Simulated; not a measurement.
# Notes on LuSi₂Rh

```yaml
crystal:
  lattice:
    - [3.97786, 0.03197, -0.07906]
    - [1.92260, -8.25605, -0.00380]
    - [0.07759, 0.01690, -4.04412]
  atoms:
    - { symbol: Lu, position: [0.08118, 0.78634, 0.75681] }
    - { symbol: Lu, position: [0.87300, 0.21318, 0.25307] }
    - { symbol: Rh, position: [0.74248, 0.49738, 0.75249] }
    - { symbol: Rh, position: [0.24082, 0.50257, 0.24415] }
    - { symbol: Si, position: [0.48288, 0.06314, 0.73750] }
    - { symbol: Si, position: [0.56155, 0.93272, 0.25404] }
    - { symbol: Si, position: [0.32456, 0.35543, 0.74584] }
    - { symbol: Si, position: [0.66219, 0.64202, 0.24308] }
```

Method: PBE, no spin polarisation; PAW, plane waves to 420 eV, 5×2×5 (shifted by 0, 0.5, 0.5 steps) mesh, fermi-dirac occupations (width 0.1 eV), atoms fixed.

(1) Give the Bader charges.

(2) Is it stable against the elements?

(3) Which atom feels the largest force, and which way?

(4) Is the cell too large or too small?

(5) What happens at the Fermi level?

Origin: a cell with some sites substituted, so it need not be a known compound. Caveats: the k mesh is coarse if the cell is a metal; atoms or cell far from equilibrium.

Results:

(1) Bader charges in e: Lu +1.59, Si -0.86 to +0.54, Rh -1.23. In the mean Lu gives up most and Rh takes most.

(2) -0.79 eV an atom against the elements' usual phases (free molecules for gases, crystals otherwise, with no correction for O₂ or N₂), so it is bound against them; other compounds may still compete. Relaxing would lower it.

(3) The largest is on Si8: 1.93 eV/Å, components (0.56, -1.75, -0.57). It makes 136° with the line to a nearest neighbour, Rh4 at 2.25 Å, pointing away from it.

(4) The pressure is 6.3 GPa (compression positive), so with the atoms held at these fractions the cell would first expand; the forces are large, so a full relaxation may end otherwise. The principal stresses 1.1, 7.7, 10.0 GPa differ, so its shape would change too.

(5) It is a metal, with about 3 states/eV a cell as the mean within 0.25 eV of the Fermi level, mostly Rh d (29 %), Lu d (29 %) and Si p (25 %).

Run time: the run behind this (8 atoms in its input) took 2.1 min on 2 threads (processor not recorded). The program was a development build.
